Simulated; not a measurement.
Level of theory: DFT PBE, scalar-relativistic, plane waves, PAW. Settings: cutoff 420 eV, Γ-centred meshes spaced at most about 0.3 Å⁻¹, and about 0.25 Å⁻¹ or finer for metals (2π included), Gaussian smearing. No spin polarisation.

These are static total energies at zero pressure.

**Question.** Order these relaxed structures of Ge3N by energy, lowest first, with the energy over the lowest of them.
A.

```
CELL_PARAMETERS angstrom
3.98457 0.00000 0.00000
0.00000 3.98457 0.00000
0.00000 0.00000 3.98457
ATOMIC_POSITIONS crystal
Ge 0.50000 0.50000 0.00000
Ge 0.50000 0.00000 0.50000
Ge 0.00000 0.50000 0.50000
N 0.00000 0.00000 0.00000
```

B.

```
CELL_PARAMETERS angstrom
5.06505 0.00000 0.00000
0.00000 5.06505 0.00000
0.00000 0.00000 5.06505
ATOMIC_POSITIONS crystal
Ge 0.00000 0.50000 0.25000
Ge 0.00000 0.50000 0.75000
Ge 0.25000 0.00000 0.50000
Ge 0.75000 0.00000 0.50000
Ge 0.50000 0.75000 0.00000
Ge 0.50000 0.25000 0.00000
N 0.00000 0.00000 0.00000
N 0.50000 0.50000 0.50000
```

C.

```
CELL_PARAMETERS angstrom
4.77832 0.00000 0.00000
-2.38916 4.13815 0.00000
0.00000 0.00000 3.80914
ATOMIC_POSITIONS crystal
Ge 0.00000 0.00000 0.50000
Ge 0.33333 0.66667 0.00000
Ge 0.66667 0.33333 0.00000
N 0.00000 0.00000 0.00000
```

D.

```
CELL_PARAMETERS angstrom
0.00000 3.14334 3.14334
3.14334 0.00000 3.14334
3.14334 3.14334 0.00000
ATOMIC_POSITIONS crystal
Ge 0.00000 0.00000 0.00000
Ge 0.25000 0.25000 0.25000
Ge 0.75000 0.75000 0.75000
N 0.50000 0.50000 0.50000
```

**Answer.** C (0 meV/atom), A (88 meV/atom), D (116 meV/atom), B (165 meV/atom). Forms: C P6/mmm; A Cu3Au (L1_2) type, Pm-3m; D BiF3 (D0_3) type, Fm-3m; B A15 type, Pm-3n. Counting Ge atoms around N (those within 1.25 times the shortest such distance or 1.15 times the sum of covalent radii, 1.27 where that leaves under three; a plus sign parts nearer from farther groups; the shortest distance is added where it exceeds 1.18 times the sum of covalent radii): C has N 2; A has N 12 from 2.8 Å; D has N 8+6 from 2.7 Å; B has N 12 from 2.8 Å. B holds Ge–Ge chains (shortest 2.53 Å) (bonds between like non-metal atoms; other contacts aren't counted). All come from invented guesses. The lowest form computed isn't among them: it has space group P-4m2 (No. 115), 17.9 Å³/atom and lies 0.61 eV/atom below the best shown. Even the lowest of the cells shown lies +1.02 eV/atom against the elements.

For metals, differences of a few meV/atom aren't resolved. Weakly bound directions are ill-defined at this level, which has no dispersion term (P6/mmm), and this can change margins and order among such cells. In P6/mmm, Pm-3m, Fm-3m an odd number of electrons in the primitive cell allows no gap without spin; a larger cell or a magnetic state could open one. Cells relaxed within their symmetry can be saddle points. Some candidate types were left out of the draw beforehand, so a known form may be missing.
